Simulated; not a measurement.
Single points with PBE, PAW, spin-restricted, at the geometries given.

Question: Which of them gave these results: no gap, pressure -6.5 GPa, largest force 0.00 eV/Å, largest positive Bader charge +0.57 e?
A.
SbPt (420 eV, 8×8×7 mesh on the cell that ran, as a rule the primitive one, fermi-dirac 0.0805 eV)
```
Pt Sb
1.0
     2.36827    4.10197    0.00000
    -2.36827    4.10197    0.00000
     0.00000    0.00000    5.07654
Pt Sb
2 2
Direct
  0.00000 0.00000 0.00000
  0.00000 0.00000 0.50000
  0.33330 0.33340 0.25000
  0.66660 0.66670 0.75000
```
B.
MgPt (420 eV, 6×6×6 mesh on the cell that ran, as a rule the primitive one, fermi-dirac 0.1 eV)
```
Pt Mg
1.0
     3.19622    0.04798   -0.01923
     0.04798    3.22977   -0.11345
    -0.01923   -0.11345    3.27025
Pt Mg
1 1
Direct
  0.51358 0.53065 0.49095
  0.99790 0.99812 0.01093
```
C.
Nb3Sb (420 eV, 7×7×7 mesh on the cell that ran, as a rule the primitive one, fermi-dirac 0.1 eV)
```
Nb Sb
1.0
     5.19748    0.00000    0.00000
     0.00000    5.19748    0.00000
     0.00000    0.00000    5.19748
Nb Sb
6 2
Cartesian
  1.2994 0.0000 2.5987
  2.5987 3.8981 0.0000
  3.8981 0.0000 2.5987
  2.5987 1.2994 0.0000
  0.0000 2.5987 3.8981
  0.0000 2.5987 1.2994
  0.0000 0.0000 0.0000
  2.5987 2.5987 2.5987
```

Answer: A. The others gave MgPt: no gap, -5.1 GPa; Nb3Sb: no gap, 10.9 GPa.

Origins: MgPt, a known structure type with other elements, at an estimated volume; Nb3Sb, a known structure type with other elements, at an estimated volume; SbPt, a known structure type with other elements, at an estimated volume. Caveats for one or more cells: the k mesh is coarse if the cell is a metal.

Timing: 3 timed runs behind this (inputs of 2 to 8 atoms) needed 14 to 57 s of wall time each, on one thread (processor not recorded). The program was a development build.
